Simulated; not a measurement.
Theory: DFT PBE, scalar-relativistic, plane waves, PAW. All cells share a 420 eV cutoff and Γ-centred k meshes spaced at most about 0.3 Å⁻¹ (about 0.25 or finer for metals, 2π included). No spin polarisation.

All energies are static (0 K, no zero-point motion).

Task: Order these relaxed structures of NbMo₃S₈ by energy, lowest first, with the energy over the lowest of them.
A.

```cif
data_structure
_symmetry_space_group_name_H-M 'R-3m:H'
_symmetry_Int_Tables_number 166
_cell_length_a 6.4647
_cell_length_b 6.4647
_cell_length_c 20.7604
_cell_angle_alpha 90.000
_cell_angle_beta 90.000
_cell_angle_gamma 120.000
_cell_volume 751.38
loop_
_atom_site_label
_atom_site_type_symbol
_atom_site_symmetry_multiplicity
_atom_site_Wyckoff_symbol
_atom_site_fract_x
_atom_site_fract_y
_atom_site_fract_z
_atom_site_occupancy
Nb1 Nb 3 b 0.33333 0.66667 0.16667 1
Mo1 Mo 9 d 0.33333 0.16667 0.16667 1
S1 S 18 h 0.16437 0.83563 0.09040 1
S2 S 6 c 0.66667 0.33333 0.09171 1
```

B.

```cif
data_structure
_symmetry_space_group_name_H-M 'P-3m1'
_symmetry_Int_Tables_number 164
_cell_length_a 3.2557
_cell_length_b 3.2557
_cell_length_c 26.5563
_cell_angle_alpha 90.000
_cell_angle_beta 90.000
_cell_angle_gamma 120.000
_cell_volume 243.78
loop_
_atom_site_label
_atom_site_type_symbol
_atom_site_symmetry_multiplicity
_atom_site_Wyckoff_symbol
_atom_site_fract_x
_atom_site_fract_y
_atom_site_fract_z
_atom_site_occupancy
Nb1 Nb 1 b 0.00000 0.00000 0.50000 1
Mo1 Mo 1 a 0.00000 0.00000 0.00000 1
Mo2 Mo 2 c 0.00000 0.00000 0.24935 1
S1 S 2 d 0.33333 0.66667 0.05836 1
S2 S 2 d 0.33333 0.66667 0.30769 1
S3 S 2 d 0.33333 0.66667 0.56003 1
S4 S 2 d 0.33333 0.66667 0.80904 1
```

Result: A (0 meV/atom), B (21 meV/atom). Forms: A R-3m; B P-3m1. Counting S atoms around Mo and Nb (those within 1.25 times the shortest such distance or 1.15 times the sum of covalent radii, 1.27 where that leaves under three): A has Nb 6, Mo 6; B has Nb 6, Mo 6. Both come from invented guesses. Shaken at random and relaxed again, A falls into a cell with space group Cm (No. 8), 63 meV/atom lower, so it is a saddle point or a shallow minimum. The lowest form computed isn't among them: it has Nb and Mo ordered on 2H molybdenite sites, space group P-6m2 (No. 187), 21.4 Å³/atom and lies 196 meV/atom below the best shown.

The k mesh leaves some 4 meV/atom of noise in the energy of each metallic cell. Weakly bound directions are ill-defined at this level, which has no dispersion term (R-3m, P-3m1), and this can change margins and order among such cells. In R-3m, P-3m1 an odd number of electrons in the primitive cell allows no gap without spin; a larger cell or a magnetic state could open one. Cells without such a test can be saddle points. Some types were kept out of the candidates beforehand, so the set may lack a known form.
